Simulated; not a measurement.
Suppose Zr₂Se takes space group P4/mmm (No. 123), with Zr on 1d and 1c; Se on 1b.

All numbers below come from DFT PBE, scalar-relativistic, plane waves, PAW. Cutoff 420 eV, Γ-centred mesh, Gaussian smearing, no spin polarisation.

Energies over the elements count from the elements' standard structures at the same level, with no fitted energy shifts.

**Question.** Which cell and coordinates does it relax to?

**Answer.**

Space group P4/mmm (No. 123). a = 3.681 Å, b = 3.681 Å, c = 5.847 Å, α = 90.00°, β = 90.00°, γ = 90.00°
```
atom  site  symmetry       x       y       z
  Zr    1d     4/mmm  0.5000  0.5000  0.5000
  Zr    1c     4/mmm  0.5000  0.5000  0.0000
  Se    1b     4/mmm  0.0000  0.0000  0.5000
```

Zr on its first site has 4 Se at 2.60 Å, 2 Zr at 2.92 Å and 4 Zr at 3.68 Å; around Zr on its second site lie 2 Zr at 2.92 Å and 4 Zr at 3.68 Å; around Se lie 4 Zr at 2.60 Å. Another local minimum with the same sites may exist.

**Question.** And its energy and gap?

**Answer.** The formation energy is +0.21 eV/atom and the gap on the 12×12×8 mesh of the 3-atom cell is 0 eV (a metal). It can't be a ground state, since the elements alone are lower.

The last run used Gaussian smearing of 0.10 eV. The reference form of Se is held partly by dispersion forces, which this level lacks. Symmetry constrained the relaxation, so the result can be a saddle point.

Wall time of the runs with 3 atoms in the input, where recorded: PBE single point (2 runs), 1.4 to 6.3 s each; PBE cell relaxation (2 runs), 18 to 29 s each. They ran on one thread of Intel Xeon 6975P-C (Granite Rapids). The times give a sense of scale, and aren't a controlled comparison. The hosts were shared, and the program was a development build.
